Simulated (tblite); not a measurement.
**GFN1-xTB (tblite) on GaN: a test of settings**

Which settings matter? One reference run, then one change at a time; some changes are unwise on purpose.

Method: GFN1-xTB (tblite), atoms fixed, no spin polarisation, in tblite 0.8.0.

## Step 1: The structure to begin with

It takes space group P-6m2 (No. 187, hexagonal). The conventional cell has a = 3.181 Å, b = 3.181 Å, c = 24.600 Å, α = 90.00°, β = 90.00°, γ = 120.00°. Ga (site symmetry -6m2) is surrounded by 3 N at 1.84 Å. Around N (site symmetry -6m2) lie 3 Ga at 1.84 Å.

Coordinates:

```
Ga N
1.0
     3.18064    0.00000    0.00000
    -1.59032    2.75452    0.00000
     0.00000    0.00000   24.60000
Ga N
1 1
Direct
  0.33333 0.66667 0.33333
  0.66667 0.33333 0.33333
```

The cell holds a single layer (honeycomb monolayer) with vacuum along c; the form is built, and need not be the compound's stable one.

## Step 2: The reference run

run.py reads:

```python
import json
from ase import Atoms
from ase.build import make_supercell
from ase.units import Bohr, GPa, Hartree
from tblite.interface import Calculator

atoms = Atoms(['Ga', 'N'],
              cell=[[3.18064414, 0.0, 0.0], [-1.59032207, 2.75451863, 0.0], [0.0, 0.0, 24.6]],
              scaled_positions=[[0.333333333, 0.666666667, 0.333333333], [0.666666667, 0.333333333, 0.333333333]],
              pbc=True)
cluster = make_supercell(atoms, [[3, 0, 0], [0, 3, 0], [0, 0, 1]])
calc = Calculator('GFN1-xTB', cluster.numbers, cluster.positions / Bohr, lattice=cluster.cell[:] / Bohr, periodic=cluster.pbc)
calc.set('temperature', 0.02 / Hartree)
calc.set('max-iter', 150)
res = calc.singlepoint()
levels = res.get('orbital-energies') * Hartree
nv = round(res.get('orbital-occupations').sum() / 2)
cells = len(cluster) // len(atoms)
out = {'energy_per_cell': res.get('energy') * Hartree / cells, 'homo': levels[nv - 1], 'lumo': levels[nv],
       'stress': (-res.get('virial') * Hartree / cluster.get_volume() / GPa).tolist(), 'charges': res.get('charges')[:len(atoms)].tolist(), 'electrons': 2 * nv / cells}
json.dump(out, open('results.json', 'w'))
for key, value in out.items():
    print(key, value)
```

Run with:

```bash
> python run.py
```

What it wrote:

```text
------------------------------------------------------------
  cycle        total energy    energy error   density error
------------------------------------------------------------
      1     -37.82756418622  -3.8033382E+01   9.8532185E-01
      2     -40.12054637169  -2.2929822E+00   3.6105117E-01
      3     -40.35092968410  -2.3038331E-01   2.7256955E-01
      4     -40.41814892045  -6.7219236E-02   7.6349620E-02
      5     -40.45457939017  -3.6430470E-02   5.4545649E-03
      6     -40.45468881056  -1.0942039E-04   9.7946017E-04
      7     -40.45469154094  -2.7303813E-06   2.8309172E-04
      8     -40.45469172484  -1.8390367E-07   2.1910358E-04
      9     -40.45469198430  -2.5946022E-07   4.3983040E-05
     10     -40.45469199507  -1.0769448E-08   1.2523824E-06
------------------------------------------------------------

 total:                                   0.150 sec
energy_per_cell -122.31424893053268
homo -9.478509470601457
lumo -6.35518619829963
stress [[2.319181511579124, -4.509288070410279e-05, -6.7284562763471326e-15], [-4.509288070405582e-05, 2.319129384743681, 3.3787759323139786e-14], [-6.7284562763471326e-15, 3.3787759323139786e-14, 0.1334281502435105]]
charges [0.4897602262327843, -0.48975841585171276]
electrons 8.0
```

Run time: 0.65 s. Hardware: 1 thread of Arm Neoverse V2, shared host; peak memory 0.097 GiB.

Gap 3.12 eV. The 18 atoms of the cluster fold only a few k-points onto the zone centre, so gap and energy may not be converged in the cluster's size.

## Step 3: Change: temperature = 0.001

run.py: that of step 2 with these lines changed.

```diff
@@ -12,3 +12,3 @@
 calc = Calculator('GFN1-xTB', cluster.numbers, cluster.positions / Bohr, lattice=cluster.cell[:] / Bohr, periodic=cluster.pbc)
-calc.set('temperature', 0.02 / Hartree)
+calc.set('temperature', 0.001 / Hartree)
 calc.set('max-iter', 150)
```

Run with:

```bash
> python run.py
```

What it wrote:

```text
------------------------------------------------------------
  cycle        total energy    energy error   density error
------------------------------------------------------------
      1     -37.82756418622  -3.8033382E+01   9.8532185E-01
      2     -40.12054637169  -2.2929822E+00   3.6105117E-01
      3     -40.35092968410  -2.3038331E-01   2.7256955E-01
      4     -40.41814892045  -6.7219236E-02   7.6349620E-02
      5     -40.45457939017  -3.6430470E-02   5.4545649E-03
      6     -40.45468881056  -1.0942039E-04   9.7946017E-04
      7     -40.45469154094  -2.7303813E-06   2.8309172E-04
      8     -40.45469172484  -1.8390367E-07   2.1910358E-04
      9     -40.45469198430  -2.5946022E-07   4.3983040E-05
     10     -40.45469199507  -1.0769448E-08   1.2523824E-06
------------------------------------------------------------

 total:                                   0.152 sec
energy_per_cell -122.31424893053268
homo -9.478509470601457
lumo -6.35518619829963
stress [[2.319181511579124, -4.509288070410279e-05, -6.7284562763471326e-15], [-4.509288070405582e-05, 2.319129384743681, 3.3787759323139786e-14], [-6.7284562763471326e-15, 3.3787759323139786e-14, 0.1334281502435105]]
charges [0.4897602262327843, -0.48975841585171276]
electrons 8.0
```

It took 0.65 s on 1 thread of Arm Neoverse V2, shared host; peak memory 0.097 GiB.

Against the reference run the gap moves by 0.00 eV and the energy by 0.0 meV/atom.

## Step 4: Change: mixer-damping = 0.7

run.py: that of step 3 with these lines changed.

```diff
@@ -12,4 +12,5 @@
 calc = Calculator('GFN1-xTB', cluster.numbers, cluster.positions / Bohr, lattice=cluster.cell[:] / Bohr, periodic=cluster.pbc)
-calc.set('temperature', 0.001 / Hartree)
+calc.set('temperature', 0.02 / Hartree)
 calc.set('max-iter', 150)
+calc.set('mixer-damping', 0.7)
 res = calc.singlepoint()
```

Run with:

```bash
> python run.py
```

What it wrote:

```text
------------------------------------------------------------
  cycle        total energy    energy error   density error
------------------------------------------------------------
      1     -37.82756418622  -3.8033382E+01   9.8532185E-01
      2     -35.03169149357   2.7958727E+00   1.1332245E+00
      3     -39.37592871312  -4.3442372E+00   4.5228921E-01
      4     -40.44024899402  -1.0643203E+00   5.3816342E-02
      5     -40.45467528555  -1.4426292E-02   4.9333631E-03
      6     -40.45462118085   5.4104705E-05   3.5628020E-03
      7     -40.45468676930  -6.5588456E-05   9.1524706E-04
      8     -40.45469198528  -5.2159781E-06   5.8626215E-05
      9     -40.45469199418  -8.8930605E-09   1.2635966E-05
------------------------------------------------------------

 total:                                   0.150 sec
energy_per_cell -122.31424892782272
homo -9.47852420541147
lumo -6.355187306670994
stress [[2.3191694412184605, -4.509552747340441e-05, 1.3467629622491378e-15], [-4.5095527473513775e-05, 2.319117311326824, 4.847443567412392e-16], [1.3467629622491378e-15, 4.847443567412392e-16, 0.13343298816088595]]
charges [0.4897647703820089, -0.48976935909049013]
electrons 8.0
```

It took 0.66 s on 1 thread of Arm Neoverse V2, shared host; peak memory 0.097 GiB.

Against the reference run the gap moves by 0.00 eV and the energy by 0.0 meV/atom.

## Step 5: Change: accuracy = 0.01

run.py: that of step 4 with these lines changed.

```diff
@@ -14,3 +14,3 @@
 calc.set('max-iter', 150)
-calc.set('mixer-damping', 0.7)
+calc.set('accuracy', 0.01)
 res = calc.singlepoint()
```

Run with:

```bash
> python run.py
```

What it wrote:

```text
------------------------------------------------------------
  cycle        total energy    energy error   density error
------------------------------------------------------------
      1     -37.82756418622  -3.8033382E+01   9.8532185E-01
      2     -40.12054637169  -2.2929822E+00   3.6105117E-01
      3     -40.35092968410  -2.3038331E-01   2.7256955E-01
      4     -40.41814892045  -6.7219236E-02   7.6349620E-02
      5     -40.45457939017  -3.6430470E-02   5.4545649E-03
      6     -40.45468881056  -1.0942039E-04   9.7946017E-04
      7     -40.45469154094  -2.7303813E-06   2.8309172E-04
      8     -40.45469172484  -1.8390367E-07   2.1910358E-04
      9     -40.45469198430  -2.5946022E-07   4.3983040E-05
     10     -40.45469199507  -1.0769448E-08   1.2523824E-06
     11     -40.45469199508  -9.1091579E-12   9.6649228E-08
------------------------------------------------------------

 total:                                   0.153 sec
energy_per_cell -122.31424893056027
homo -9.478506516002373
lumo -6.355185899920062
stress [[2.3191837378387303, -4.509247534146324e-05, -4.392967740263424e-15], [-4.50924753414164e-05, 2.31913161147165, 3.307150485196129e-15], [-4.392967740263424e-15, 3.307150485196129e-15, 0.1334271695409187]]
charges [0.4897586811058664, -0.4897574572713932]
electrons 8.0
```

Run time: 0.67 s. Hardware: 1 thread of Arm Neoverse V2, shared host; peak memory 0.096 GiB.

Against the reference run the gap moves by 0.00 eV and the energy by 0.0 meV/atom.

## Step 6: Change: max-iter = 2

run.py: that of step 5 with these lines changed.

```diff
@@ -13,4 +13,3 @@
 calc.set('temperature', 0.02 / Hartree)
-calc.set('max-iter', 150)
-calc.set('accuracy', 0.01)
+calc.set('max-iter', 2)
 res = calc.singlepoint()
```

Run with:

```bash
> python run.py
```

What it wrote:

```text
[... start of the log left out ...]
------------------------------------------------------------
  cycle        total energy    energy error   density error
------------------------------------------------------------
      1     -37.82756418622  -3.8033382E+01   9.8532185E-01
      2     -40.12054637169  -2.2929822E+00   3.6105117E-01
------------------------------------------------------------

 total:                                   0.137 sec
tblite.exceptions.TBLiteRuntimeError: SCF not converged in 2 cycles
```

Wall time 0.64 s (1 thread of Arm Neoverse V2, shared host); peak memory 0.096 GiB.

The run did not converge.

## Step 7: Change: cluster = 1x1x1

run.py: that of step 6 with these lines changed.

```diff
@@ -10,6 +10,6 @@
               pbc=True)
-cluster = make_supercell(atoms, [[3, 0, 0], [0, 3, 0], [0, 0, 1]])
+cluster = make_supercell(atoms, [[1, 0, 0], [0, 1, 0], [0, 0, 1]])
 calc = Calculator('GFN1-xTB', cluster.numbers, cluster.positions / Bohr, lattice=cluster.cell[:] / Bohr, periodic=cluster.pbc)
 calc.set('temperature', 0.02 / Hartree)
-calc.set('max-iter', 2)
+calc.set('max-iter', 150)
 res = calc.singlepoint()
```

Run with:

```bash
> python run.py
```

What it wrote:

```text
------------------------------------------------------------
  cycle        total energy    energy error   density error
------------------------------------------------------------
      1     -3.486390340127  -3.5092590E+00   1.3389932E+00
      2     -4.101176593073  -6.1478625E-01   6.3640114E-01
      3     -4.165203537288  -6.4026944E-02   3.9754257E-01
      4     -4.175025150962  -9.8216137E-03   1.2803063E-01
      5     -4.188270698788  -1.3245548E-02   7.5442076E-03
      6     -4.188312218387  -4.1519599E-05   7.9003983E-04
      7     -4.188311961065   2.5732228E-07   9.0619187E-04
      8     -4.188312635133  -6.7406816E-07   8.7801485E-05
      9     -4.188312640873  -5.7402509E-09   1.5192649E-05
------------------------------------------------------------

 total:                                   0.021 sec
energy_per_cell -113.96979206154423
homo -8.258814497539154
lumo -6.260322898951014
stress [[0.4015138416644278, -9.349967981406292e-05, 4.029226282687036e-14], [-9.349967981420614e-05, 0.40140587593288035, -9.551043112038343e-15], [4.029226282687036e-14, -9.551043112038343e-15, 0.2209694373584615]]
charges [0.6966987362070252, -0.6966987362070283]
electrons 8.0
```

Wall time 0.51 s (1 thread of Arm Neoverse V2, shared host); peak memory 0.096 GiB.

Against the reference run the gap moves by -1.12 eV and the energy by +4172.2 meV/atom. One cell at the zone centre alone can't describe the crystal.

## Step 8: Change: cluster = 4x4x1

run.py: that of step 7 with these lines changed.

```diff
@@ -10,3 +10,3 @@
               pbc=True)
-cluster = make_supercell(atoms, [[1, 0, 0], [0, 1, 0], [0, 0, 1]])
+cluster = make_supercell(atoms, [[4, 0, 0], [0, 4, 0], [0, 0, 1]])
 calc = Calculator('GFN1-xTB', cluster.numbers, cluster.positions / Bohr, lattice=cluster.cell[:] / Bohr, periodic=cluster.pbc)
```

Run with:

```bash
> python run.py
```

What it wrote:

```text
------------------------------------------------------------
  cycle        total energy    energy error   density error
------------------------------------------------------------
      1     -67.36982578502  -6.7735724E+01   9.7838964E-01
      2     -71.38462665224  -4.0148009E+00   3.4964311E-01
      3     -71.79976067987  -4.1513403E-01   2.6801511E-01
      4     -71.91486695401  -1.1510627E-01   7.4135805E-02
      5     -71.97508596144  -6.0219007E-02   5.9526906E-03
      6     -71.97531732424  -2.3136280E-04   8.0115758E-04
      7     -71.97531896398  -1.6397372E-06   3.2067610E-04
      8     -71.97531944854  -4.8456742E-07   2.4908779E-04
      9     -71.97532000099  -5.5244493E-07   7.3663907E-05
     10     -71.97532005318  -5.2194551E-08   3.5356654E-06
------------------------------------------------------------

 total:                                   0.309 sec
energy_per_cell -122.40926363715776
homo -9.510013328136917
lumo -6.362209865163184
stress [[2.5921087379067793, -5.0429715959020546e-05, 1.5230737543527008e-13], [-5.042971595900287e-05, 2.592050447092359, -1.1600337703936835e-13], [1.5230737543527008e-13, -1.1600337703936835e-13, 0.12947279647784873]]
charges [0.486594513159316, -0.48658720467135974]
electrons 8.0
```

Run time: 0.8 s. Hardware: 1 thread of Arm Neoverse V2, shared host; peak memory 0.1 GiB.

Against the reference run the gap moves by +0.02 eV and the energy by -47.5 meV/atom. Another cluster folds other k-points onto the zone centre, and changes which images the real-space sums reach.

## Step 9: What moved

| change | ends | gap (eV) | energy (meV/atom) | pressure (GPa) | time |
| --- | --- | --- | --- | --- | --- |
| none | converged | 3.12 | 0 | – | 0.65 s |
| temperature = 0.001 | converged | 0.00 | 0.0 | – | 0.65 s |
| mixer-damping = 0.7 | converged | 0.00 | 0.0 | – | 0.66 s |
| accuracy = 0.01 | converged | 0.00 | 0.0 | – | 0.67 s |
| max-iter = 2 | not converged | – | – | – | 0.64 s |
| cluster = 1x1x1 | converged | -1.12 | +4172.2 | – | 0.51 s |
| cluster = 4x4x1 | converged | +0.02 | -47.5 | – | 0.8 s |

The first row holds values, the others changes from it. Keys are the program's: temperature in eV (tblite) or K (CP2K), cutoffs in Ry, CUTOFP in Å. Among the numerical settings, cluster = 1x1x1 moves the energy most (+4172.2 meV/atom). 1 of the 6 changes gave no result. The changed runs test settings; they are no properties of the crystal.
